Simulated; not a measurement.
Computed with an electronic-structure code, DFT PBE, scalar-relativistic, plane waves, PAW. All cells share a 420 eV cutoff and Γ-centred k meshes spaced about 0.3 Å⁻¹ or finer (0.25 for metals, 2π included). No spin polarisation.

All energies are static (0 K, no zero-point motion).

Two relaxed structures of Sc₂InSb₃:

A.

```xyz
6
Lattice="-2.0916 2.0916 9.3133 2.0916 -2.0916 9.3133 2.0916 2.0916 -9.3133" Properties=species:S:1:pos:R:3 pbc="T T T"
Sc    0.0000    0.0000   12.4418
Sc    0.0000    0.0000    6.1848
In    0.0000    0.0000    0.0000
Sb    0.0000    0.0000   15.4171
Sb    0.0000    0.0000    3.2096
Sb    0.0000    0.0000    9.3133
```

B.

```xyz
6
Lattice="4.2132 0.0000 0.0000 0.0000 4.2132 0.0000 0.0000 0.0000 8.4624" Properties=species:S:1:pos:R:3 pbc="T T T"
Sc    0.0000    2.1066    5.9952
Sc    2.1066    0.0000    2.4672
In    0.0000    0.0000    0.0000
Sb    2.1066    2.1066    0.0000
Sb    0.0000    2.1066    2.9671
Sb    2.1066    0.0000    5.4953
```

Question: Which is lower in energy, and by how much?

Answer: A is lower, by 49 meV/atom. A has Sc and In ordered on rock salt sites, space group I4/mmm (No. 139), 27.2 Å³/atom and no gap on its mesh; B has space group P-4m2 (No. 115), 25.0 Å³/atom and no gap. Counting Sb atoms around In and Sc (those within 1.25 times the shortest such distance or 1.15 times the sum of covalent radii; a plus sign parts nearer from farther groups), A has Sc 6, In 6 and B has Sc 7, In 4+4. The lower one is the more open, so pressure narrows the difference. In A, Sc is surrounded by 6 Sb at 2.96–3.13 Å; In is surrounded by 4 Sb at 2.96 Å and 2 Sb at 3.21 Å; around Sb on a site of symmetry 4mm lie 5 Sc at 2.96–2.98 Å and 1 In at 3.21 Å; 1 more site not described. In B, Sc has 5 Sb at 3.02–3.03 Å, 2 In at 3.24 Å and 2 Sb at 3.24 Å; In is surrounded by 4 Sb at 2.98 Å, 4 Sc at 3.24 Å and 4 Sb at 3.64 Å; around Sb on a site of symmetry -4m2 lie 4 In at 2.98 Å, 4 Sc at 3.24 Å and 4 Sb at 3.64 Å; 1 more site not described. Both come from trial cells of a structure search.

Spin–orbit coupling, which can matter for Sb, is left out. Trial moments fell under 0.15 μB along the way in I4/mmm and P-4m2; another start might hold them. Cells relaxed within their symmetry can be saddle points.

Wall-clock times, where recorded: PBE single point (2 runs, 6 atoms), 32 to 61 s each on one thread; PBE cell relaxation (2 runs, 6 atoms), 3.5 to 3.7 min each on one thread; PBE phonon run, 20 min on 3 threads. They ran on Arm Neoverse V2. Launch command of the longest: `dft run input.yaml --threads 3 --pin off --max-ram 7680MiB --backend cpu --events-out ev --progress --plain --runs-dir out`. Each time covers all that its run computed. The hosts were shared, so the times are rough. The program was a development build.
